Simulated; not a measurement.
Relaxing SiAs2

All numbers below come from an electronic-structure code, DFT PBE, scalar-relativistic, plane waves, PAW. Cutoff 420 eV, Γ-centred k mesh, Gaussian smearing, no spin polarisation in the final step.

This is the end of a relaxation of cell and atoms.

```yaml
crystal:
  lattice:
    - [7.48349, 0.00000, 0.00000]
    - [-3.74175, 6.48089, 0.00000]
    - [0.00000, 0.00000, 3.45024]
  atoms:
    - { symbol: Si, position: [0.33333, 0.66667, 0.00000] }
    - { symbol: Si, position: [0.66667, 0.33333, 0.00000] }
    - { symbol: Si, position: [0.00000, 0.00000, 0.50000] }
    - { symbol: As, position: [0.26511, 0.00000, 0.00000] }
    - { symbol: As, position: [0.73489, 0.73489, 0.00000] }
    - { symbol: As, position: [0.00000, 0.26511, 0.00000] }
    - { symbol: As, position: [0.54435, 0.00000, 0.50000] }
    - { symbol: As, position: [0.45565, 0.45565, 0.50000] }
    - { symbol: As, position: [0.00000, 0.54435, 0.50000] }
```

The zero of energy is the elements' standard structures at the same level; no fitted shifts are applied.

(1) What space group does it have?

(2) What is its formation energy per atom?

(3) Is it a metal?

Results:

(1) P-62m (No. 189). Conventional cell: a = 7.483 Å, c = 3.450 Å. Si on Wyckoff site c (2 atoms of the primitive cell) has 9 As at 2.78–2.79 Å and 2 Si at 3.45 Å; Si on Wyckoff site b (1 atom of the primitive cell) is coordinated by 6 As at 2.63 Å; As on Wyckoff site f (3 atoms of the primitive cell) is coordinated by 4 Si at 2.63–2.79 Å, 2 As at 2.71 Å and 8 As at 3.43–3.45 Å; around As on Wyckoff site g (3 atoms of the primitive cell) lie 2 As at 2.71 Å and 4 Si at 2.78 Å.

(2) 0.44 eV/atom.

(3) Yes, bands cross the Fermi level on the 6×6×10 mesh.

The final run used a 6×6×10 mesh on its 9-atom cell and 0.10 eV smearing. The k mesh leaves about 4 meV/atom of noise in metals. The cell came from a trial start, so SiAs2 may not exist in this structure.

Cost: 4 runs of about 10 core-minutes in all, on Arm Neoverse V1 (shared hosts).